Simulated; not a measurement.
# NaGdS2 (R-3m): the equilibrium volume

Aim: the volume at which the pressure of NaGdS2 (R-3m) vanishes. This structure was made by substitution into a known type, so it needn't be the compound's stable form.

Computed with an electronic-structure code (DFT PBEsol, scalar-relativistic, plane waves, PAW, unless a step's input says otherwise).

### Step 1. The starting structure

It takes space group R-3m (No. 166, trigonal). The conventional cell has a = 3.904 Å, b = 3.904 Å, c = 21.260 Å, α = 90.00°, β = 90.00°, γ = 120.00°. Around Na (site symmetry -3m) lie 6 S at 3.10 Å. Gd (site symmetry -3m) is surrounded by 6 S at 2.66 Å. S (site symmetry 3m) is surrounded by 3 Gd at 2.66 Å and 3 Na at 3.10 Å.

Structure file:

```cif
data_structure
_symmetry_space_group_name_H-M 'R-3m:H'
_symmetry_Int_Tables_number 166
_cell_length_a 3.9042
_cell_length_b 3.9042
_cell_length_c 21.2604
_cell_angle_alpha 90.000
_cell_angle_beta 90.000
_cell_angle_gamma 120.000
_cell_volume 280.65
loop_
_atom_site_label
_atom_site_type_symbol
_atom_site_symmetry_multiplicity
_atom_site_Wyckoff_symbol
_atom_site_fract_x
_atom_site_fract_y
_atom_site_fract_z
_atom_site_occupancy
Na1 Na 3 b 0.66667 0.33333 0.83333 1
Gd1 Gd 3 a 0.00000 0.00000 0.00000 1
S1 S 6 c 0.33333 0.66667 0.93337 1
```

Starting moments: Gd 7.00 μB.

### Step 2. At the starting volume (PBEsol, 6×6×6 mesh)

input.yaml reads:

```yaml
crystal:
  lattice:
    - [1.95208531, 1.12703698, 7.08681458]
    - [-1.95208531, 1.12703698, 7.08681458]
    - [0.0, -2.25407396, 7.08681458]
  atoms:
    - { symbol: Na, position: [0.5, 0.5, 0.5] }
    - { symbol: Gd, position: [0.0, 0.0, 0.0], spin: 7.0 }
    - { symbol: S, position: [0.2667, 0.2667, 0.2667] }
    - { symbol: S, position: [0.7333, 0.7333, 0.7333] }
basis:
  ecutwfc: 420
kpoints:
  mp_grid: { grid: [6, 6, 6] }
hamiltonian:
  xc: pbesol
scf:
  occupations: { method: gaussian, width: 0.1 }
  lower_state_search: "off"
output:
  forces: true
  stress: true
  eigenvalues: true
  populations: true
  hubbard: { sites: [{ species: Gd, l: f }] }
magnetization:
  spin_polarized: true
```

Run with:

```console
$ dft run input.yaml --threads 8 --pin off --max-ram 14336MiB --backend cpu --events-out ev --progress --plain --runs-dir out
```

The program printed, shortened:

```text
Warning: RAYON_NUM_THREADS=8 ignored (pool sized by the plan → 8); use --threads N
[...]
Gd: projections on atomic orbitals take those of the free atom [Kr 4d10] 4f7 5s2 5p6 5d1 6s2, of charge +0.00 (hamiltonian.pseudopotentials.projection_atoms); the dataset's partial waves leave at most 2.5e-4 of an orbital's norm unspanned inside its sphere
[...]
Pseudopotentials: kind: paw
Pseudopotential: Na, paw, valence charge 9, recommended cutoff 420 eV (normal), Na.paw
Pseudopotential: Gd, paw, valence charge 18, recommended cutoff 420 eV (normal), Gd.paw
Pseudopotential: S, paw, valence charge 6, recommended cutoff 420 eV (normal), S.paw
Functional definition: PBEsol
[...]
Crystal: 4 atoms, lattice volume = 93.549 Å³
Basis set: ecut = 420 eV, 1841 PW (Γ), FFT grids on a1−a3, a2−a3, a3, exchange–correlation on 54×54×100 points (8 copies of the dense FFT grid, shifted against one another)
Bands: 28, of which v1, the nominal top of the filled ones, is band 20 counted from 1 (19 counted from 0)
Symmetry: 12 space group operations
Space group: R-3m (ITA 166), of the structure as read, at distance tolerance 4.5e-5 Å
Magnetic group: BNS 166.97 (UNI 1327), of the structure as read, at distance tolerance 4.5e-5 Å
k-points: 32 of 216
[...]
Starting moments: Σ|m| = 7 μB on 1 of 4 sites
[...]
Spin contamination: 0.0097 ħ² per cell (⟨S²⟩ above its minimum at these occupations)
Per-site moments (μB) at R_I (Å): [(0.00039413589116599825, 1.278345950464296), (6.860004569192224, 1.0981923465577843), (-0.0012701422948713087, 1.0981923465577845), (-0.00127014229487112, 1.0981923465577843)]
Free energy (F): -12480.801271 eV
[...]
E sigma→0 (E₀):  -12480.801271 eV
Fermi energy:    7.606008 eV
[...]
--- Forces (eV/Å), atoms counted from 1 ---
  atom   1  Na     0.00000000     0.00000000     0.00000000
  atom   2  Gd     0.00000000     0.00000000    -0.00000000
  atom   3  S      0.00000000     0.00000000    -1.33928175
  atom   4  S      0.00000000    -0.00000000     1.33928175
[...]
--- Stress (GPa, compression-positive) ---
        4.867204       0.000000       0.000000
        0.000000       4.867204       0.000000
        0.000000      -0.000000       0.384670
  P = ⅓ Tr σ = 3.3730 GPa (33.730 kbar)
--- Band table (eV; the first three rows and the last of 64) ---
[... band rows left out ...]
[...]
--- Löwdin populations: 4 sites ---
  site symbol       q [e]    m [muB]
     0     Na      8.3150     0.0001
     1     Gd     17.6149     6.9764
     2      S      6.4882     0.0091
     3      S      6.4882     0.0091
  spilling = 0.002404 (of n_electrons = 39.000000)
--- Occupation matrices: 1 shell (Löwdin-built; ε = 2.00e-2, provisional) ---
  Gd1 f_4F: site group D3d (-3m)
  Gd1 f_4F up     Tr n = 6.9919  λ = 0.998 0.998 0.998 0.999 0.999 0.999 1.000  [7× z3 0.14 (T1u 0.43) Eu(0.57)]
  Gd1 f_4F dn     Tr n = 0.1508  λ = 0.000 0.011 0.011 0.014 0.034 0.034 0.047  [7× z3 0.14 (T1u 0.43) Eu(0.57)]
  Tr n, λ and their labels are of the run-group-symmetrised matrices; stabiliser: 12 of 24 elements of G0×{1,Θ} (closed), max defect 1.9e-15 at τ = 4.2e-3
```

It took 3.1 s on 8 threads of Arm Neoverse V1, shared host; peak memory 0.57 GiB.

Result: volume 23.387 Å³/atom, pressure 3.37 GPa, gap on the mesh 1.87 eV, moments in the atoms' spheres Gd 6.86 μB.

### Step 3. Relaxing cell and atoms (PBEsol, 6×6×6 mesh)

input.yaml, as its differences from that of step 2:

```diff
@@ -7,3 +7,3 @@
     - { symbol: Na, position: [0.5, 0.5, 0.5] }
-    - { symbol: Gd, position: [0.0, 0.0, 0.0], spin: 7.0 }
+    - { symbol: Gd, position: [0.0, 0.0, 0.0], spin: 7.55 }
     - { symbol: S, position: [0.2667, 0.2667, 0.2667] }
@@ -18,3 +18,2 @@
   occupations: { method: gaussian, width: 0.1 }
-  lower_state_search: "off"
 output:
@@ -27 +26,6 @@
   spin_polarized: true
+relax:
+  adjacent_minimum: "off"
+  f_tol: 0.05
+  max_steps: 80
+  cell: { stress_tol: 0.5 }
```

Run with:

```console
$ dft run input.yaml --threads 8 --pin off --max-ram 14336MiB --backend cpu --events-out ev --progress --plain --runs-dir out
```

The program printed:

```text
Warning: RAYON_NUM_THREADS=8 ignored (pool sized by the plan → 8); use --threads N
basis.fft_grid_basis auto: the FFT boxes are laid along the combinations [[1, 0, -1], [0, 1, -1], [0, 0, 1]] of the cell's own vectors, 3.904, 3.904 and 7.437 Å long. The dense box has 27×27×50 points. Along the cell's own vectors, as sized, it would have 50×50×50, 3.43 times as many. Of the 12 symmetry operations that the crystal satisfies within crystal.symmetry.tolerance (time reversal apart; of a slab, those that keep its plane) the dense box along the cell's own vectors carries 12, and the one as laid loses 8 of those. basis.fft_grid_basis: typed keeps the cell's own vectors: state it where this run's energies or levels are differenced outside the engine with another run's, or held beside a run that keeps those vectors.
Gd: projections on atomic orbitals take those of the free atom [Kr 4d10] 4f7 5s2 5p6 5d1 6s2, of charge +0.00 (hamiltonian.pseudopotentials.projection_atoms); the dataset's partial waves leave at most 2.5e-4 of an orbital's norm unspanned inside its sphere
Engine: dft, aarch64-unknown-linux-gnu
[... 5 set-up lines as earlier in the session ...]
  exchange = pbesol_x
  correlation = pbesol_c
Crystal: 4 atoms, lattice volume = 93.549 Å³
Basis set: ecut = 420 eV, 1841 PW (Γ), FFT grids on a1−a3, a2−a3, a3, exchange–correlation on 54×54×100 points (8 copies of the dense FFT grid, shifted against one another)
Bands: 28, of which v1, the nominal top of the filled ones, is band 20 counted from 1 (19 counted from 0)
[... 2 set-up lines as earlier in the session ...]
Magnetic group: BNS 166.97 (UNI 1327), of the structure as read, at distance tolerance 4.5e-5 Å
k-points: 32 of 216
Non-local potential: Na, projectors of the file, l = 0: 3, l = 1: 2, l = 2: 1
Non-local potential: Gd, projectors of the file, l = 0: 3, l = 1: 2, l = 2: 2, l = 3: 3
Non-local potential: S, projectors of the file, l = 0: 2, l = 1: 2, l = 2: 2
PAW form: soft (Blöchl's): semilocal exchange-correlation on the pseudo side does not see the compensation charge
PAW frozen core: Na, regenerated for the run's functional, and the local potential with it (the file was generated under x = pbe(κ = 0.804, μ = 0.2195149727645171), c = pbe(β = 0.06672455060314922))
PAW frozen core: Gd, regenerated for the run's functional, and the local potential with it (the file was generated under x = pbe(κ = 0.804, μ = 0.2195149727645171), c = pbe(β = 0.06672455060314922))
PAW frozen core: S, regenerated for the run's functional, and the local potential with it (the file was generated under x = pbe(κ = 0.804, μ = 0.2195149727645171), c = pbe(β = 0.06672455060314922))
PAW one-centre angular grid: Na, 110 points (default); XC on 64 Gauss nodes
PAW one-centre angular grid: Gd, 590 points (default); XC on 64 Gauss nodes
PAW one-centre angular grid: S, 110 points (default); XC on 64 Gauss nodes
Initial density: superposition of atomic densities (chi_scale 0.1, normalization cell, long waves kept (reshape's long-wave potential 0.03 eV rms))
Starting moments: Σ|m| = 7.55 μB on 1 of 4 sites
Initial wavefunctions: pseudopotential atomic-orbital guess
Functional: x = pbesol(κ = 0.804, μ = 0.12345679012345678), c = pbesol(β = 0.046)
SCF iter   1: F=—  HF=-12481.398417 eV  |F-HF|=—  |Δ(HF+E_count)|=         —  Δρ=2.57e-2 (↑2.57e-2 ↓2.13e-2)  dr2=3.54e0  dr2_m=1.36e-1  M=7.000 μB ∫|m|=7.001 μB  β_m=0.30  ethr=3.10e-3  ⟨swp⟩=5.4  Hψ=8070  notcnv=0
Mixer restart at iter 1: flushing history
preconditioner: auto → Resta (q_TF=auto, 2.358 Å⁻¹)  ε∞=7.5  [insulator: Δε(μ)=0.616 eV  Ē_g=7.229 eV  σ=0.100 eV  W_gap=1.00  n_scr=22 (ndim 8)  ℏωp=18.4 eV  f_vac=0.000  D(μ)=0.00/eV (n_scr^D=0)  ε∞_Penn≈7.5]
spin=Collinear: Resta preconditioning applied to the charge; magnetization (m = ρ↑ − ρ↓) channel mixes plain (no charge-response kernel on spin).
SCF iter   2: F=—  HF=-12480.847882 eV  |F-HF|=—  |Δ(HF+E_count)|=   5.51e-1  Δρ=1.64e-2 (↑1.51e-2 ↓1.64e-2)  dr2=1.29e0  dr2_m=8.19e-2  M=7.000 μB ∫|m|=7.001 μB  β_m=0.49  ethr=3.10e-3  ⟨swp⟩=3.5  Hψ=3615  notcnv=0  defer=89
SCF iter   3: F=—  HF=-12480.687701 eV  |F-HF|=—  |Δ(HF+E_count)|=   1.60e-1  Δρ=7.64e-3 (↑6.35e-3 ↓7.64e-3)  dr2=1.14e-1  dr2_m=2.75e-2  M=7.000 μB ∫|m|=7.002 μB  β_m=0.56  ethr=3.10e-3  ⟨swp⟩=3.1  Hψ=3387  notcnv=0  defer=89
SCF iter   4: F=—  HF=-12480.758011 eV  |F-HF|=—  |Δ(HF+E_count)|=   7.03e-2  Δρ=4.84e-3 (↑1.48e-3 ↓4.84e-3)  dr2=3.57e-2  dr2_m=4.23e-3  M=7.000 μB ∫|m|=7.013 μB  β_m=0.78  ethr=2.93e-4  ⟨swp⟩=2.2  Hψ=3294  notcnv=0  defer=89
SCF iter   5: F=—  HF=-12480.800488 eV  |F-HF|=—  |Δ(HF+E_count)|=   4.25e-2  Δρ=1.41e-3 (↑6.22e-4 ↓1.41e-3)  dr2=3.47e-3  dr2_m=4.10e-4  M=7.000 μB ∫|m|=7.030 μB  β_m=0.81  ethr=9.16e-5  ⟨swp⟩=2.0  Hψ=3688  notcnv=0  defer=89
SCF iter   6: F=—  HF=-12480.801064 eV  |F-HF|=—  |Δ(HF+E_count)|=   5.76e-4  Δρ=2.26e-4 (↑2.26e-4 ↓2.02e-4)  dr2=1.71e-4  dr2_m=2.70e-6  M=7.000 μB ∫|m|=7.035 μB  β_m=0.90  ethr=8.89e-6  ⟨swp⟩=2.3  Hψ=3048  notcnv=0  defer=89
SCF iter   7: F=—  HF=-12480.801257 eV  |F-HF|=—  |Δ(HF+E_count)|=   1.93e-4  Δρ=8.20e-5 (↑8.20e-5 ↓7.93e-5)  dr2=5.16e-5  dr2_m=2.13e-7  M=7.000 μB ∫|m|=7.035 μB  β_m=0.95  ethr=4.38e-7  ⟨swp⟩=2.0  Hψ=2910  notcnv=0  defer=89
SCF iter   8: F=—  HF=-12480.801267 eV  |F-HF|=—  |Δ(HF+E_count)|=   1.03e-5  Δρ=4.23e-5 (↑3.20e-5 ↓4.23e-5)  dr2=1.09e-5  dr2_m=1.13e-7  M=7.000 μB ∫|m|=7.034 μB  β_m=0.98  ethr=1.32e-7  ⟨swp⟩=2.0  Hψ=3021  notcnv=0  defer=89
SCF iter   9: F=—  HF=-12480.801271 eV  |F-HF|=—  |Δ(HF+E_count)|=   3.68e-6  Δρ=1.72e-5 (↑1.26e-5 ↓1.72e-5)  dr2=1.27e-6  dr2_m=7.77e-8  M=7.000 μB ∫|m|=7.035 μB  β_m=0.99  ethr=2.79e-8  ⟨swp⟩=2.0  Hψ=2912  notcnv=0  defer=89
SCF iter  10: F=—  HF=-12480.801271 eV  |F-HF|=—  |Δ(HF+E_count)|=   3.79e-7  Δρ=3.32e-6 (↑3.32e-6 ↓3.13e-6)  dr2=3.13e-8  dr2_m=4.31e-9  M=7.000 μB ∫|m|=7.035 μB  β_m=0.92  ethr=3.26e-9  ⟨swp⟩=2.2  Hψ=2624  notcnv=0  defer=89
SCF iter  11: F=-12480.801271 eV  HF=-12480.801271 eV  |F-HF|=8.77e-10  |Δ(HF+E_count)|=   2.25e-8  Δρ=1.30e-6 (↑1.12e-6 ↓1.30e-6)  dr2=6.01e-9  dr2_m=1.89e-10  M=7.000 μB ∫|m|=7.035 μB  ethr=8.02e-11  ⟨swp⟩=9.3  Hψ=8097  notcnv=0
SCF 1 converged in 11 iterations: F = -12480.801271 eV  dr2 = 6.01e-9
relax step   1: F+E_penalty+E_count = -12480.80127112 eV  Δ(F+E_penalty+E_count) = +0.000e0 eV  max|allowed force component| = 1.339e0 eV/Å  Δτ_max = 0.0000 Å  P = +3.373 GPa  Ω = 93.549 Å³  (11 SCF iters, dr2 threshold 1.00e-7 eV, accepted)
[... 16 lines left out ...]
relax step   2: F+E_penalty+E_count = -12480.99659351 eV  Δ(F+E_penalty+E_count) = -1.953e-1 eV  max|allowed force component| = 4.284e-1 eV/Å  Δτ_max = 0.1931 Å  P = -3.406 GPa  Ω = 96.934 Å³  energy of the carried Pulay correction = -2.766e-4 eV  (7 SCF iters, dr2 threshold 4.00e-7 eV, accepted)
[... 13 lines left out ...]
relax step   3: F+E_penalty+E_count = -12481.08972245 eV  Δ(F+E_penalty+E_count) = -9.313e-2 eV  max|allowed force component| = 5.748e-2 eV/Å  Δτ_max = 0.0261 Å  P = -1.391 GPa  Ω = 93.574 Å³  energy of the carried Pulay correction = -2.117e-6 eV  (7 SCF iters, dr2 threshold 4.00e-7 eV, accepted)
[... 17 lines left out ...]
relax step   4: F+E_penalty+E_count = -12481.10654345 eV  Δ(F+E_penalty+E_count) = -1.682e-2 eV  max|allowed force component| = 5.956e-2 eV/Å  Δτ_max = 0.0306 Å  P = +0.171 GPa  Ω = 90.200 Å³  energy of the carried Pulay correction = +2.838e-4 eV  (9 SCF iters, dr2 threshold 4.00e-7 eV, accepted)
[... 9 lines left out ...]
relax step   5: F+E_penalty+E_count = -12481.10696791 eV  Δ(F+E_penalty+E_count) = -4.245e-4 eV  max|allowed force component| = 9.711e-3 eV/Å  Δτ_max = 0.0065 Å  P = +0.030 GPa  Ω = 90.216 Å³  energy of the carried Pulay correction = +2.824e-4 eV  (4 SCF iters, dr2 threshold 2.22e-7 eV, accepted)
[... 11 lines left out ...]
relax step   6: F+E_penalty+E_count = -12481.10679246 eV  Δ(F+E_penalty+E_count) = +1.755e-4 eV  max|allowed force component| = 9.736e-3 eV/Å  Δτ_max = 0.0000 Å  P = +0.031 GPa  Ω = 90.216 Å³  stress off target by 3.84e-2 GPa  SCF on the basis re-selected at this cell (its energy is not comparable with the rows above)  (5 SCF iters)
basis re-selected at this cell: Δ(F+E_penalty+E_count) = +1.755e-4 eV, ΔP = +0.001 GPa vs the last step (what re-selecting the basis moved, of the pressure what is left beyond the Pulay correction that the steps carried, after the strain that the cell walked since its last selection, with what the two solves' SCF thresholds leave and, on support functions, any second-order correction that the steps lacked; it is no measure of the basis error at this ecutwfc). The dense FFT grid was sized anew with the basis: this SCF ran on 27×27×48 points, the steps before it on 27×27×50, so part of this shift can come from that change (see relax.cell in the input reference). This SCF's stress stands 3.84e-2 GPa from its target on what of the cell is left free (relax.cell.stress_tol is 5.00e-1 GPa) and its largest allowed force component is 9.74e-3 eV/Å (relax.f_tol is 5.00e-2 eV/Å): within both
SCF converged after 5 iterations
Magnetization: 7.0000 μB (23.0000 up, 16.0000 down)
Absolute magnetization: 7.0402 μB (∫|ρ↑−ρ↓|, with the PAW one-centre terms)
Spin contamination: 0.0100 ħ² per cell (⟨S²⟩ above its minimum at these occupations)
Per-site moments (μB) at R_I (Å): [(-0.0006187575524169853, 1.2000067060458612), (6.8859536342548, 1.1328762656948583), (-0.0036370004690487547, 1.1328762656948583), (-0.003637000469049726, 1.1328762656948586)]
Free energy (F): -12481.106792 eV
Harris-Foulkes:  -12481.106792 eV  (|F-HF|=2.40e-10)
Internal energy: -12481.106792 eV  (E = F + TS)
E sigma→0 (E₀):  -12481.106792 eV
Fermi energy:    7.682774 eV
--- Per-component energies (eV) ---
  E_band       = -262.488890
  E_kinetic    = 740.103737
  E_local      = -3982.140639  (includes V_loc(G=0)·N_el)
  E_nonlocal   = 465.288879
  E_hartree    = 1574.664682
  E_xc         = -464.537346
  E_vxc        = -479.720050  (∫ρ·V_xc dr)
  E_paw        = -7769.204985  (= ΣΔE_a)
  E_vpaw       = -155.349785  (= ΣTr[D̂ρ^β])
  E_aug_tail   = -0.000033  (compensation charges beyond the density's cutoff)
  E_ewald      = -3046.120850
  E_core_change = 0.839763  (= ΣΔE_core)
  E_smearing   = -0.000000  (= −TS)
  E_closure    = 0.000000  (closes the sum)
  Σ components = -12481.106792   (vs F -12481.106792, Δ=0.00e0)
--- Forces (eV/Å), atoms counted from 1 ---
  atom   1  Na     0.00000000     0.00000000     0.00000000
  atom   2  Gd    -0.00000000     0.00000000    -0.00000000
  atom   3  S     -0.00000000     0.00000000    -0.00973624
  atom   4  S      0.00000000    -0.00000000     0.00973624
  max |Σ_I F_I| component: 9.25e-18 eV/Å
--- Stress (GPa, compression-positive) ---
        0.038432       0.000000      -0.000000
        0.000000       0.038432      -0.000000
       -0.000000       0.000000       0.014992
  P = ⅓ Tr σ = 0.0306 GPa (0.306 kbar)
--- Band table (eV; the first three rows and the last of 64) ---
  k-point 0 ↑: bands = ["-43.4198", "-36.9506", "-15.5126", "-15.5021", "-15.5021", "-14.4985", "-14.2945", "-14.2945", "-4.9431", "-3.9157", "3.2073", "3.4458", "3.4458", "3.4665", "3.5302", "3.5626", "3.5626", "3.6117", "4.8234", "4.8234", "6.6938", "6.7932", "6.7932", "9.9169", "9.9169", "10.4650", "10.5833", "12.0488"]
[... 3 lines left out ...]
--- Relaxed structure (5 steps of the walk, 5 accepted, 1 SCFs on fresh bases) ---
  F+E_penalty+E_count = -12481.10679246 eV   max|allowed force component| = 9.736e-3 eV/Å   (the final SCF, on the basis selected at the relaxed cell)
  cell:  # Å, volume = 90.2161 Å³
    - [1.9906774875779645, 1.1493181833228656, 6.571909994703628]
    - [-1.9906774875779645, 1.1493181833228656, 6.571909994703628]
    - [-2.5284679085899653e-34, -2.2986363666457312, 6.571909994703628]
  atoms:
    - { symbol: Na, position: [0.5000000000000001, 0.5000000000000001, 0.5000000000000001] }
    - { symbol: Gd, position: [-1.2239091741389986e-19, -1.2239091741389954e-19, -1.223909174138994e-19] }
    - { symbol: S, position: [0.2571032986544304, 0.2571032986544304, 0.2571032986544304] }
    - { symbol: S, position: [0.7428967013455697, 0.7428967013455697, 0.7428967013455697] }
--- Löwdin populations: 4 sites ---
  site symbol       q [e]    m [muB]
     0     Na      8.3323    -0.0018
     1     Gd     17.4896     6.9894
     2      S      6.5435     0.0041
     3      S      6.5435     0.0041
  spilling = 0.002336 (of n_electrons = 39.000000)
--- Occupation matrices: 1 shell (Löwdin-built; ε = 2.00e-2, provisional) ---
  Gd1 f_4F: site group D3d (-3m)
  Gd1 f_4F up     Tr n = 6.9946  λ = 0.999 0.999 0.999 0.999 1.000 1.000 1.000  [7× z3 0.14 (T1u 0.43) Eu(0.57)]
  Gd1 f_4F dn     Tr n = 0.1399  λ = 0.000 0.010 0.010 0.012 0.031 0.031 0.043  [7× z3 0.14 (T1u 0.43) Eu(0.57)]
  Tr n, λ and their labels are of the run-group-symmetrised matrices; stabiliser: 12 of 24 elements of G0×{1,Θ} (closed), max defect 4.6e-15 at τ = 4.2e-3
```

Wall time 12 s (8 threads of Arm Neoverse V1, shared host); peak memory 0.6 GiB.

The steps of the relaxation:

```csv
step,energy from step 1 (meV/atom),largest force component (eV/Å),pressure (GPa),volume (Å³/atom)
1,0.0,1.339,3.37,23.387
2,-48.8,0.428,-3.41,24.233
3,-72.1,0.057,-1.39,23.394
4,-76.3,0.060,0.17,22.550
5,-76.4,0.010,0.03,22.554
6,-76.4,0.010,0.03,22.554
```

Step 1 is the start. Step 6 repeats the geometry before it on a plane-wave basis chosen anew for the final cell, which leaves the energy as it was.

Read off: volume 22.554 Å³/atom, pressure 0.03 GPa, gap on the mesh 1.79 eV, moments in the atoms' spheres Gd 6.89 μB.

[end of part 1 of 2]
